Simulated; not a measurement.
An input:

```yaml
crystal:
  lattice:
    - [14.0, 0.0, 0.0]
    - [0.0, 14.4, 0.0]
    - [0.0, 0.0, 14.8]
  atoms:
    - { symbol: C, position: [0.5, 0.5, 0.5], spin: 2.0 }
  symmetry: { detect: false, time_reversal: true }
hamiltonian:
  xc: r2scan
  pseudopotentials:
    kind: paw
    paw:
      C: "pseudopotentials/C.paw"
basis:
  ecutwfc: 500
  fft_grid_basis: typed
kpoints:
  mp_grid: { grid: [1, 1, 1], shift: [0, 0, 0] }
magnetization:
  spin_polarized: true
scf:
  occupations: { method: fermi_dirac, width: 0.01 }
```

and its output:

```
Engine: dft, aarch64-unknown-linux-gnu
Pseudopotentials: kind: paw
Pseudopotential: C, paw, valence charge 4, recommended cutoff 500 eV (meta_gga) 
Functional definition: r2SCAN
  parameter k0 = 0.174
  parameter k1 = 0.065
  parameter a1 = 4.9479
  exchange = r2scan_x(k0 = k0, k1 = k1, a1 = a1)
  correlation = r2scan_c
Crystal: 1 atoms, lattice volume = 2983.680 Å³
Basis set: ecut = 500 eV, 75747 PW (Γ), exchange–correlation on 432×432×432 points (64 copies of the dense FFT grid, shifted against one another)
Bands: 7, of which v1, the nominal top of the filled ones, is band 2 counted from 1 (1 counted from 0)
Symmetry: 1 space group operations
k-points: 1
Non-local potential: C, projectors of the file, l = 0: 2, l = 1: 2, l = 2: 1
PAW form: soft (Blöchl's): semilocal exchange-correlation on the pseudo side does not see the compensation charge
PAW frozen core: C, regenerated for the run's functional (the file was generated under x = pbe(κ = 0.804, μ = 0.2195149727645171), c = pbe(β = 0.06672455060314922))
PAW one-centre angular grid: C, 302 points (default); XC on 239 of its mesh's 2573 points in the sphere
Initial density: superposition of atomic densities (neutral atoms: chi_scale 0, normalization atom)
Starting moments: Σ|m| = 2 μB on 1 of 1 site
Initial wavefunctions: pseudopotential atomic-orbital guess
Functional: x = r2scan, c = r2scan; τ floored in thin density (d = 2e-4 eV/Å³)
iter 1 solved again at ethr=2.86e-4 eV; its pass at ethr=3.10e-3 eV (dr2=1.14e-2 eV) is discarded
SCF iter   1: F=—  HF=-243.540482 eV  |F-HF|=—  |Δ(HF+E_count)|=         —  Δρ=8.69e-4 (↑7.76e-4 ↓8.69e-4)  dr2=1.15e-2  dr2_τ=3.63e-2  dr2_m=1.72e-2  M=2.000 μB ∫|m|=2.000 μB  β_m=0.30  ethr=2.86e-4  ⟨swp⟩=1.0  Hψ=127  notcnv=0
spin=Collinear: Resta preconditioning applied to the charge; magnetization (m = ρ↑ − ρ↓) channel mixes plain (no charge-response kernel on spin).
SCF iter   2: F=—  HF=-243.574303 eV  |F-HF|=—  |Δ(HF+E_count)|=   3.38e-2  Δρ=5.96e-4 (↑5.07e-4 ↓5.96e-4)  dr2=3.93e-3  dr2_τ=3.19e-4  dr2_m=7.89e-3  M=2.000 μB ∫|m|=2.000 μB  β_m=1.00  ethr=2.86e-4  ⟨swp⟩=5.5  Hψ=44  notcnv=0  κ⁻¹=1.0e0(r=1)
spin-set hold released at iteration 2 (site moments show no strong build): the magnetisation degrees of freedom join the quasi-Newton model from the next iteration; the mixer history was kept
SCF iter   3: F=—  HF=-243.565592 eV  |F-HF|=—  |Δ(HF+E_count)|=   8.71e-3  Δρ=7.51e-5 (↑7.51e-5 ↓5.15e-5)  dr2=1.52e-4  dr2_τ=8.11e-6  dr2_m=5.55e-5  M=2.000 μB ∫|m|=2.000 μB  β_m=1.20  ethr=9.82e-5  ⟨swp⟩=3.5  Hψ=41  notcnv=0  defer=2  κ⁻¹=2.4e-1(r=2)
SCF iter   4: F=—  HF=-243.576964 eV  |F-HF|=—  |Δ(HF+E_count)|=   1.14e-2  Δρ=1.75e-3 (↑1.75e-3 ↓2.84e-5)  dr2=4.40e-2  dr2_τ=5.28e-4  dr2_m=2.04e-2  M=2.000 μB ∫|m|=2.000 μB  β_m=1.20  ethr=3.81e-6  ⟨swp⟩=4.5  Hψ=36  notcnv=0  defer=2  κ⁻¹=1.6e-1(r=3)
...
Mixer restart at iter 51: flushing history
iteration 51: the SCF's residuals had fallen too slowly under its mixing. It goes on by minimising its free energy, and can end on another state than longer mixing would; under `scf.algorithm: density_mixing` no SCF does so, but by `scf.convergence.dm_fallback`
SCF iter  52: F=-244.054349 eV  HF=-244.054349 eV  |F-HF|=1.35e-8  |Δ(HF+E_count)|=   2.96e-6  Δρ=4.02e-7 (↑3.78e-7 ↓4.02e-7)  dr2=1.53e-9  dr2_τ=6.56e-11  dr2_m=3.51e-9  M=2.000 μB ∫|m|=2.019 μB  ethr=1.55e-9  ⟨swp⟩=32.5  Hψ=260  notcnv=0
SCF iter  53: F=-244.054349 eV  HF=-244.054349 eV  |F-HF|=1.35e-8  |Δ(HF+E_count)|=  3.38e-11  Δρ=4.02e-7 (↑3.77e-7 ↓4.02e-7)  dr2=1.53e-9  dr2_τ=6.61e-11  dr2_m=3.50e-9  M=2.000 μB ∫|m|=2.019 μB  ethr=3.83e-11  ⟨swp⟩=2.5  Hψ=69  notcnv=0
SCF 1 converged in 53 iterations: F = -244.054349 eV  dr2 = 1.53e-9
Following the negative reading down, search 1: the free energy F (with its fill's electron-count term) along its direction. At the converged state itself: F - F(close) = -2.413e-11 eV
  point 1 (+, 4.0e-4 eV away): F - F(close) = +3.283e-6 eV
  point 2 (+, 1.6e-3 eV away): F - F(close) = +6.347e-6 eV
  point 3 (+, 6.4e-3 eV away): F - F(close) = +1.683e-5 eV
  point 4 (+, 2.6e-2 eV away): F - F(close) = +5.660e-5 eV
  point 5 (+, 1.0e-1 eV away): F - F(close) = +4.335e-4 eV
  point 6 (-, 4.0e-4 eV away): F - F(close) = +6.333e-7 eV
  point 7 (-, 1.6e-3 eV away): F - F(close) = +1.264e-6 eV
  point 8 (-, 6.4e-3 eV away): F - F(close) = +1.050e-5 eV
  point 9 (-, 2.6e-2 eV away): F - F(close) = +6.673e-5 eV
  point 10 (-, 1.0e-1 eV away): F - F(close) = +4.611e-4 eV
at 13 of the mixer's solves, the last at iteration 45, it left a direction of its history that read negative out of its fit and stepped the other way along it
The SCF converged. A probe of the SCF map at the close read a value of the dielectric operator 1 − χ₀K of -0.00057.
WARN: iteration 53: the free energy's least curvature, by which a run leaves a close that is no minimum, was not read, or the SCF from beside it or across a barrier not made, at this close: the run had been asked to end by then. Run the deck again, in a run directory of its own, to have that done
The result is that of the SCF whose close was followed: no lower state was reached; 0 iterations were spent on what was left
SCF converged after 53 iterations
Magnetization: 2.0000 μB (3.0000 up, 1.0000 down)
Absolute magnetization: 2.0176 μB (∫|ρ↑−ρ↓|, with the PAW one-centre terms)
Spin contamination: 0.0066 ħ² per cell (⟨S²⟩ above its minimum at these occupations)
Per-site moments (μB) at R_I (Å): [(1.9999992938745585, 5.775)]
Free energy (F): -244.054349 eV
Harris-Foulkes:  -244.054349 eV  (|F-HF|=1.35e-8)
Internal energy: -244.054349 eV  (E = F + TS)
E sigma→0 (E₀):  -244.054349 eV
Fermi energy:    -5.746235 eV
--- Per-component energies (eV) ---
  E_band       = -40.151609
  E_kinetic    = 74.377756
  E_local      = -282.173339  (includes V_loc(G=0)·N_el)
  E_nonlocal   = 29.175748
  E_hartree    = 99.018196
  E_xc         = -42.331142
  E_vxc        = -58.533376  (∫ρ·V_xc dr)
  E_paw        = -99.410943  (= ΣΔE_a)
  E_vpaw       = -4.875335  (= ΣTr[D̂ρ^β])
  E_aug_tail   = 0.000001  (compensation charges beyond the density's cutoff)
  E_vtau       = 3.840571  (kinetic-family band-sum trace: ∫τ·v_τ [+ j·A + Jᵃ·Aᵃ] dr)
  E_ewald      = -22.685853
  E_core_change = -0.024774  (= ΣΔE_core)
  E_smearing   = -0.000000  (= −TS)
  E_closure    = 0.000000  (closes the sum)
  Σ components = -244.054349   (vs F -244.054349, Δ=0.00e0)
--- Band table (eV) ---
  k-point 0 ↑: bands = ["-15.1900", "-6.5293", "-6.5292", "-4.9701", "-0.0160", "0.6613", "0.6848"]
  k-point 0 ↓: bands = ["-11.9031", "-4.1897", "-2.1972", "-2.1972", "0.0976", "0.7493", "0.7802"]
Error: SIGTERM received: cancelled ahead of the end of the searches for a lower state and the checks behind the self-consistent cycle: the result that stood is reported, with what was made of it, and may lie above the state on which the run would have ended. A resume of goes on from the state saved last, or from a result that was left at `state.next`, and makes the searches and checks that nothing else bars: give the resume the same folder of runs
Name the folder of runs with --runs-dir
```

The calculation hadn't finished when its time ran out.

Time and hardware: the run behind this was stopped at its time limit after 13 min of wall time on 4 threads of Arm Neoverse V2, with a peak memory of 5.5 GiB. Command: `dft run input.yaml --threads 4 --pin off --max-ram 10240MiB --backend cpu --events-out ev --progress --plain --runs-dir out`. The host was shared with other jobs. The program was a development build.
